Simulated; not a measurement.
# Cd4SbO: competing structures

Computed with an electronic-structure code, DFT PBE, scalar-relativistic, plane waves, PAW. Settings: cutoff 420 eV, Γ-centred meshes spaced at most about 0.3 Å⁻¹, and about 0.25 Å⁻¹ or finer for metals (2π included), Gaussian smearing. No spin polarisation.

Energies over the elements count from the elements' standard structures at the same level (O₂ as a molecule), with no fitted energy shifts.

Temperature and zero-point effects are left out. The comparison covers the computed candidates alone. The k mesh leaves some 4 meV/atom of noise in the energy of each metallic cell. These runs have no spin–orbit coupling, which can matter for Sb.

Invented guesses were relaxed alike, and ends that match in structure were merged. ΔE counts from the first row. Coordination counts Cd or Sb atoms around O (for each partner element, those within 1.25 times its shortest distance or 1.15 times the sum of covalent radii, where it is the nearest in units of that sum or under 1.3; the shortest distance is added where it is long for a bond). The ends were matched against large subsets of the Crystallography Open Database and the Materials Project, so a missing match doesn't prove that a structure is unreported.

```tsv
#	reached from	type and space group	atoms	Å³/atom	coordination	ΔE (meV/atom)	gap on mesh (eV)	in databases
1	GdYH4 type (P4/mmm)	P4/mmm (No. 123)	6	23.2	O 8 from 2.7 Å	0	0.00	no match
2	H4BrN type (P-43m)	P-43m (No. 215)	6	31.4	O 4	30	0.00	no match
3	random cell	F-43m (No. 216)	6	30.2	O 4	39	0.00	no match
4	random cell	I4/mmm (No. 139)	6	28.1	O 2	226	0.00	no match
5	YbCdCu4 type (F-43m)	F-43m (No. 216)	6	21.9	O 12 from 3.3 Å	346	0.00	no match
```

The lowest: Space group P4/mmm (No. 123), tetragonal, a = 4.436 Å, c = 7.060 Å. Around Cd lie 2 O at 2.66 Å, 1 Cd at 2.92 Å, 2 Sb at 3.03 Å and 4 Cd at 3.14 Å; Sb is surrounded by 8 Cd at 3.03 Å; O has 8 Cd at 2.66 Å. Its energy over the elements is −0.06 eV/atom. It lies below the elements, which doesn't yet make it stable against other compounds or structures. An observed structure of this formula, if there is one, may be missing.

```cif
data_structure
_symmetry_space_group_name_H-M 'P4/mmm'
_symmetry_Int_Tables_number 123
_cell_length_a 4.4361
_cell_length_b 4.4361
_cell_length_c 7.0603
_cell_angle_alpha 90.000
_cell_angle_beta 90.000
_cell_angle_gamma 90.000
_cell_volume 138.94
loop_
_atom_site_label
_atom_site_type_symbol
_atom_site_symmetry_multiplicity
_atom_site_Wyckoff_symbol
_atom_site_fract_x
_atom_site_fract_y
_atom_site_fract_z
_atom_site_occupancy
Cd1 Cd 4 i 0.50000 0.00000 0.70710 1
Sb1 Sb 1 a 0.00000 0.00000 0.00000 1
O1 O 1 d 0.50000 0.50000 0.50000 1
```

The second: Space group P-43m (No. 215), cubic, a = 5.732 Å. Cd is surrounded by 1 O at 2.18 Å and 1 Sb at 2.78 Å; around Sb lie 4 Cd at 2.78 Å; O is surrounded by 4 Cd at 2.18 Å. Counting Cd or Sb atoms around O, the first has O 8 from 2.7 Å and the second has O 4. Cells relaxed within their symmetry can be saddle points.

Space group P-43m (No. 215). a = 5.732 Å, b = 5.732 Å, c = 5.732 Å, α = 90.00°, β = 90.00°, γ = 90.00°
```
atom  site  symmetry       x       y       z
  Cd    4e       .3m  0.2200  0.2200  0.2200
  Sb    1b      -43m  0.5000  0.5000  0.5000
   O    1a      -43m  0.0000  0.0000  0.0000
```

Some structure types and database cells were kept out of the candidates from the start, so a known form may be missing.
